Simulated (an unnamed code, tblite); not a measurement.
## A script for Ca$_{2}$TeSe (GFN1-xTB)

These are simulated results from tblite 0.8.0, not measurements. The cell was built from a prototype and was relaxed with r2SCAN in plane waves (unnamed code). It may be hypothetical. All runs are without spin polarisation.

The symmetry is R-3m (No. 166, trigonal); a = 4.349 Å, c = 21.387 Å in the conventional setting, 29.20 Å³ an atom. Se has 6 Ca at 3.01 Å; Te has 6 Ca at 3.15 Å; Ca has 3 Se at 3.01 Å and 3 Te at 3.15 Å.

tblite solves periodic systems at the zone centre alone, so the script builds a cluster of 3×3×1 conventional cells (108 atoms), which folds in a coarse mesh of k points.

Input script:

```python
import json
from ase import Atoms
from ase.build import make_supercell
from ase.units import Bohr, GPa, Hartree
from tblite.interface import Calculator

atoms = Atoms(['Se', 'Te', 'Ca', 'Ca'],
              cell=[[2.174604, 1.255508, 7.128995], [-2.174604, 1.255508, 7.128995], [0.0, -2.511016, 7.128995]],
              scaled_positions=[[1.0, 0.0, 0.0], [0.5, 0.5, 0.5], [0.255383, 0.255383, 0.255383], [0.744617, 0.744617, 0.744617]],
              pbc=True)
cluster = make_supercell(atoms, [[3, -3, 0], [0, 3, -3], [1, 1, 1]])
calc = Calculator('GFN1-xTB', cluster.numbers, cluster.positions / Bohr, lattice=cluster.cell[:] / Bohr, periodic=cluster.pbc)
calc.set('temperature', 0.02 / Hartree)
calc.set('max-iter', 150)
res = calc.singlepoint()
levels = res.get('orbital-energies') * Hartree
nv = round(res.get('orbital-occupations').sum() / 2)
cells = len(cluster) // len(atoms)
out = {'energy_per_cell': res.get('energy') * Hartree / cells, 'homo': levels[nv - 1], 'lumo': levels[nv],
       'stress': (-res.get('virial') * Hartree / cluster.get_volume() / GPa).tolist(), 'charges': res.get('charges')[:len(atoms)].tolist(), 'electrons': 2 * nv / cells}
json.dump(out, open('results.json', 'w'))
for key, value in out.items():
    print(key, value)
```

Command: `python run.py`.

The log:

```
------------------------------------------------------------
  cycle        total energy    energy error   density error
------------------------------------------------------------
      1     -213.0937931192  -2.1248242E+02   8.0845148E-01
      2     -16.23101969267   1.9686277E+02   1.7269521E+00
      3     -233.7886749287  -2.1755766E+02   3.3818548E-01
      4     -230.4986668615   3.2900081E+00   2.1726907E-01
      5     -232.8166107820  -2.3179439E+00   1.2307116E-01
      6     -233.3171953661  -5.0058458E-01   8.0910151E-02
      7     -233.5694501138  -2.5225475E-01   6.5545586E-02
      8     -233.8452742996  -2.7582419E-01   7.9333024E-03
      9     -233.8486000485  -3.3257489E-03   3.5209173E-03
     10     -233.8480207466   5.7930194E-04   3.3323006E-03
     11     -233.8506344757  -2.6137292E-03   1.5404238E-03
     12     -233.8507522179  -1.1774218E-04   6.6157020E-04
     13     -233.8507696496  -1.7431702E-05   3.6817125E-04
     14     -233.8507775624  -7.9127828E-06   3.3118667E-05
     15     -233.8507776665  -1.0411819E-07   1.3272450E-05
------------------------------------------------------------

energy_per_cell -235.6816215993507
homo -12.540719848999505
lumo -12.540719538582485
stress [[-8.97220403187577, -0.0009539005604785887, -7.431900661851733e-06], [-0.0009539005604786154, -8.973304413865714, 3.216707219148148e-06], [-7.4319006618385886e-06, 3.216707219093553e-06, -9.456863615403236]]
charges [-0.012556594712725355, 0.03741723199319434, -0.012172333921494305, -0.012173861437218547]
electrons 16.0
```

The cycle table is in hartree for the whole cluster, and the lines after it are in eV (the energy for one cell). The printed stress is in GPa and positive in compression, and the pressure is its mean diagonal.

GFN1-xTB gives no gap at the points read. On the same cell, plane-wave PBE (unnamed code, 8×8×8 k points and the special points) gives a gap of 1.55 eV and r2SCAN a gap of 1.96 eV; on shared hosts these took about 29 and 73 core-seconds on the 4-atom cell. Spin-orbit coupling, left out in all these runs, can cut or reorder the gap by tenths of an eV, up to about 1 eV with Pb or Bi. This method closes a gap that PBE finds, a failure in kind.

The same script was run on cells scaled at fixed shape and fractional coordinates:

| volume (Å³/atom) | energy (meV/atom) | pressure (GPa, positive in compression) | gap (eV) |
| --- | --- | --- | --- |
| 25.69 | -169.1 | -5.76 | 0.29 |
| 27.44 | -92.8 | -7.88 | 0.03 |
| 29.20 | 0.0 | -9.13 | 0.00 |
| 30.95 | 105.4 | -10.07 | 0.00 |
| 32.70 | 219.1 | -10.66 | 0.00 |

The minimum lies beyond the smallest of these volumes.

xTB was fitted mostly to molecules, and a small cluster samples few k points, so gaps, pressures and kinks along a curve can be far from a solid's.

Spin-orbit coupling is left out, which matters wherever the heavy atoms make up the band edges.
